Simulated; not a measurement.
**MgF2: the cell at several levels of theory**

An exercise on one series of results from a longer session: the logs are not shown, and one member is left open.

Code: an electronic-structure code. PAW datasets, plane waves, zero pressure. No spin polarisation. The prototype was imposed, so other structures may be more stable.

### Starting point

The sheet's in-plane cell has a = 2.364 Å, b = 2.364 Å (γ = 120.0°), and its outermost atoms lie 2.31 Å apart along the normal. Near Mg stand 6 F at 1.79 Å; near F stand 3 Mg at 1.79 Å.

As a file:

```
CELL_PARAMETERS angstrom
2.36408 0.00000 0.00000
-1.18204 2.04735 0.00000
0.00000 0.00000 18.00000
ATOMIC_POSITIONS crystal
Mg 0.33333 0.66667 0.50000
F 0.66667 0.33333 0.56412
F 0.66667 0.33333 0.43588
```
Two periodic directions, a and b.

Set-up of the first run:

Input file input.yaml:

```yaml
crystal:
  lattice:
    - [2.36407833, 0.0, 0.0]
    - [-1.182039165, 2.0473518903, 0.0]
    - [0.0, 0.0, 18.0]
  atoms:
    - { symbol: Mg, position: [0.3333333333, 0.6666666667, 0.5] }
    - { symbol: F, position: [0.6666666667, 0.3333333333, 0.56411761] }
    - { symbol: F, position: [0.6666666667, 0.3333333333, 0.43588239] }
  periodic: [true, true, false]
kpoints:
  mp_grid: { grid: [12, 12, 1] }
hamiltonian:
  xc: pbe
scf:
  occupations: { method: fermi_dirac, width: 0.02 }
relax:
  f_tol: 0.005
  cell: {}
```

Steps of the session up to this table: Relaxation with PBE; Relaxing with r2SCAN; PBEsol: cell and atoms; LDA: cell and atoms; HSE06: cell and atoms.

One of the session's tables, all rows but one given; the rest of the session is left out.

It belongs to the step «The cells side by side». 

```
 level  a (Å)  area (Å²/atom)
   PBE  2.985           2.573
r2SCAN      ?               ?
PBEsol  2.949           2.511
   LDA  2.897           2.423
 HSE06  2.948           2.509
```

**Question.** Estimate the row for r2SCAN.

As computed: a (Å): 2.937; area (Å²/atom): 2.491. In the column «a (Å)» it lies between LDA (2.897) and HSE06 (2.948).

From the start to the first minimum the area moved by +59.5 %. LDA gives the smallest cell and PBE the largest; they differ by 6.2 % in area, a mean of 3.0 % in length. The meshes differ: PBE 12×12×1, r2SCAN 12×12×1, PBEsol 12×12×1, LDA 12×12×1, HSE06 6×6×1.

Caveats from the session: Warnings in the runs' records: band table not solved further, slab cell height set, xc potential rough in thin density.

Wall times with 3 atoms in the input: PBEsol relaxation, 16 s; LDA relaxation, 16 s; r2SCAN relaxation, 18 s; PBE relaxation, 83 s; HSE06 relaxation, 2 min. They ran on one NVIDIA H100 GPU, with 2 threads of AMD EPYC 7R13 (Zen 3). The times give a sense of scale, and aren't a controlled comparison. The hosts were shared, and the program was a development build.
